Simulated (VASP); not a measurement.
# Settings for CdSe: band structure

CdSe, F-43m (no. 216), 2 atoms in the cell. TB-mBJ; PAW potentials Cd, Se (PBE set). VASP 6.6.1.

Wanted: band energies at the path's corners within 0.02 eV; gap on the path within 0.01 eV.

What the run is for: bands; Route: KPOINTS_OPT.

Band energies at the path's corners: the two highest filled and two next bands alone, counted from the valence top.

POSCAR:
```
CdSe
1.0
    0.0000000000      3.0702711986      3.0702711986
    3.0702711986      0.0000000000      3.0702711986
    3.0702711986      3.0702711986      0.0000000000
Cd Se
1 1
Direct
    0.0000000000      0.0000000000      0.0000000000
    0.2500000000      0.2500000000      0.2500000000
```

The series start from Plane-wave cutoff (eV): 320; k-point mesh: 5 × 5 × 5; k points a path segment: 12; Precision mode (PREC): Accurate; Bands in all (NBANDS): 21; Aspherical gradient terms in the spheres (LASPH): yes. Each series keeps the choices made before it, and each single choice may use up half of a tolerance. Times cover all steps of a run.

## Plane-wave cutoff (eV)

| Plane-wave cutoff (eV) | Band energies at the path's corners, largest deviation (eV) | Gap on the path (eV) | Time (s) |
|---|---|---|---|
| 220 | 0.216 | 2.039 | 48 |
| 280 | 0.015 | 1.911 | 54 |
| 320 | 0.007 | 1.902 | 68 |
| 360 | 0.004 | 1.899 | 69 |
| 440 | 0.002 | 1.895 | 77 |
| 550 (reference) | 0.000 | 1.895 | 120 |

Chosen: 360, the loosest value from which every tighter one stays within half of the tolerance.

## k-point mesh

| k-point mesh | Band energies at the path's corners, largest deviation (eV) | Gap on the path (eV) |
|---|---|---|
| 2 × 2 × 2 | 0.382 | 2.277 |
| 3 × 3 × 3 | 0.072 | 1.967 |
| 4 × 4 × 4 | 0.018 | 1.912 |
| 5 × 5 × 5 | 0.005 | 1.899 |
| 6 × 6 × 6 | 0.002 | 1.896 |
| 8 × 8 × 8 | 0.000 | 1.895 |
| 10 × 10 × 10 (reference) | 0.000 | 1.894 |

Chosen: 6 × 6 × 6.

## k points a path segment

| k points a path segment | Band energies at the path's corners, largest deviation (eV) | Gap on the path (eV) |
|---|---|---|
| 5 | 0.000 | 1.896 |
| 8 | 0.000 | 1.896 |
| 12 | 0.000 | 1.896 |
| 20 | 0.000 | 1.896 |
| 32 (reference) | 0.000 | 1.896 |

Chosen: 5.

## Precision mode (PREC)

| Precision mode (PREC) | Band energies at the path's corners, largest deviation (eV) | Gap on the path (eV) | Time (s) |
|---|---|---|---|
| SingleN | 0.195 | 2.050 | 39 |
| Normal | 0.010 | 1.903 | 37 |
| Accurate (reference) | 0.000 | 1.896 | 61 |

Chosen: Accurate; the one before it in the list is off by more than half of the tolerance.

## Bands in all (NBANDS)

| Bands in all (NBANDS) | Band energies at the path's corners, largest deviation (eV) | Gap on the path (eV) | Time (s) |
|---|---|---|---|
| 11 | 0.000 | 1.896 | 44 |
| 12 | 0.000 | 1.896 | 45 |
| 13 | 0.000 | 1.896 | 52 |
| 15 | 0.000 | 1.896 | 63 |
| 21 | 0.000 | 1.896 | 61 |
| 31 (reference) | 0.000 | 1.896 | 78 |

Chosen: 11.

## Aspherical gradient terms in the spheres (LASPH)

| Aspherical gradient terms in the spheres (LASPH) | Band energies at the path's corners, largest deviation (eV) | Gap on the path (eV) | Time (s) |
|---|---|---|---|
| yes | 0.000 | 1.896 | 44 |
| no | 0.008 | 1.893 | 28 |

Chosen: no, the fastest of those that stay within half of the tolerance.

## All choices together

| Input | Band energies at the path's corners, largest deviation (eV) | Gap on the path (eV) | Time (s) |
|---|---|---|---|
| the program's defaults (naive) | 0.056 | 1.938 | 15 |
| chosen settings | 0.011 | 1.893 | 28 |
| reference settings throughout | 0.000 | 1.890 | 621 |

The tolerance is met.

## The input

INCAR.step1:
```
SYSTEM = CdSe
  ISMEAR = 0
  SIGMA = 0.03
  LWAVE = .TRUE.
  LCHARG = .FALSE.
  NBANDS = 11
  PREC = Accurate
  LASPH = .FALSE.
  LREAL = .FALSE.
  ALGO = Normal
  EDIFF = 1E-5
  NELM = 120
  GGA_COMPAT = .FALSE.
  ENCUT = 360
  EFERMI = MIDGAP
  GGA = PE
```

INCAR.step2, as INCAR.step1 but for:
```
- LWAVE = .TRUE.
- EDIFF = 1E-5
- GGA = PE
+ METAGGA = MBJ
+ LWAVE = .FALSE.
+ EDIFF = 1E-6
+ LMIXTAU = .TRUE.
+ ISTART = 1
```

KPOINTS:
```
Automatic mesh
0
Gamma
  6 6 6
  0 0 0
```

KPOINTS_OPT:
```
path GXWKGLUWLK,UX
5
line-mode
reciprocal
 0.0000000000  0.0000000000  0.0000000000  G
 0.5000000000  0.0000000000  0.5000000000  X

 0.5000000000  0.0000000000  0.5000000000  X
 0.5000000000  0.2500000000  0.7500000000  W

 0.5000000000  0.2500000000  0.7500000000  W
 0.3750000000  0.3750000000  0.7500000000  K

 0.3750000000  0.3750000000  0.7500000000  K
 0.0000000000  0.0000000000  0.0000000000  G

 0.0000000000  0.0000000000  0.0000000000  G
 0.5000000000  0.5000000000  0.5000000000  L

 0.5000000000  0.5000000000  0.5000000000  L
 0.6250000000  0.2500000000  0.6250000000  U

 0.6250000000  0.2500000000  0.6250000000  U
 0.5000000000  0.2500000000  0.7500000000  W

 0.5000000000  0.2500000000  0.7500000000  W
 0.5000000000  0.5000000000  0.5000000000  L

 0.5000000000  0.5000000000  0.5000000000  L
 0.3750000000  0.3750000000  0.7500000000  K

 0.6250000000  0.2500000000  0.6250000000  U
 0.5000000000  0.0000000000  0.5000000000  X
```

Commands (each step's output is kept before the next begins):
```
cat potpaw_PBE.64/Cd/POTCAR potpaw_PBE.64/Se/POTCAR > POTCAR
cp INCAR.step1 INCAR
mpirun -np 1 vasp_std > vasp.out
cp INCAR.step2 INCAR
mpirun -np 1 vasp_std > vasp.out
```

Limits: 5 points a segment give these numbers, but are too few to draw the bands.

The chosen input took VASP 6.6.1 28 s on 1 core (AMD EPYC 7R13 (Zen 3)), a shared host.

## An input that fails: too few electronic steps

The electronic loop stops at its limit of 5 steps.

Changes against the starting input:
```
- NELM = 120
+ NELM = 5
```
